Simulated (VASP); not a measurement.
Wanted: the native input for a VASP 6.6.1 run.

| Quantity | Value |
| --- | --- |
| Task | single point |
| Functional | PBEsol |
| Potentials or basis | VASP PAW PBE potentials, release 64 (K_sv, Te) |
| Cutoff | 520 eV |
| k mesh | 8 × 8 × 8 |
| Occupations | gaussian, width 0.05 eV |
| Spin | no spin polarisation |
| Dipole correction | no |
| Further INCAR settings | ALGO = Normal; EDIFF = 1e-06; NBANDS = 19 |

The structure of K2Te lies in POSCAR:

```
K2Te
1.0
    0.0000000000      3.8532356966      3.8532356966
    3.8532356966      0.0000000000      3.8532356966
    3.8532356966      3.8532356966      0.0000000000
K Te
2 1
Direct
    0.2500000000      0.2500000000      0.2500000000
    0.7500000000      0.7500000000      0.7500000000
    0.0000000000      0.0000000000      0.0000000000
```

The cell comes from a database or a generator and needn't be the stable form of this composition.

These files were run (other wordings do the same):

INCAR

```
SYSTEM = K2Te
PREC = Accurate
ENCUT = 520
EDIFF = 1E-6
ISMEAR = 0
SIGMA = 0.05
LREAL = .False.
LASPH = .True.
NELM = 80
ALGO = Normal
ISIF = 2
LWAVE = .False.
LCHARG = .True.
GGA = PS
LELF = .True.
LVHAR = .True.
NBANDS = 19
```

KPOINTS

```
regular mesh
0
Gamma
  8 8 8
  0 0 0
```

Potentials or basis: VASP PAW PBE potentials, release 64 (K_sv, Te).

Run with:

```sh
$ cat potpaw_PBE.64/K_sv/POTCAR potpaw_PBE.64/Te/POTCAR > POTCAR
$ mpirun -np 1 vasp_std > vasp.out
```

Results of the run:

```
Pressure               : 3.0 GPa
Band gap on the k mesh : 2.47 eV, indirect (least direct gap 2.64 eV)
```

Caveat: the PAW data sets were made with another functional, which shifts forces and pressure a little; spin-orbit coupling is left out, which moves the levels of the heavy elements.

It took 46 s on 1 thread of Intel(R) Xeon(R) Platinum 8488C (Sapphire Rapids), with other jobs on the host, peak memory 0.28 GiB.
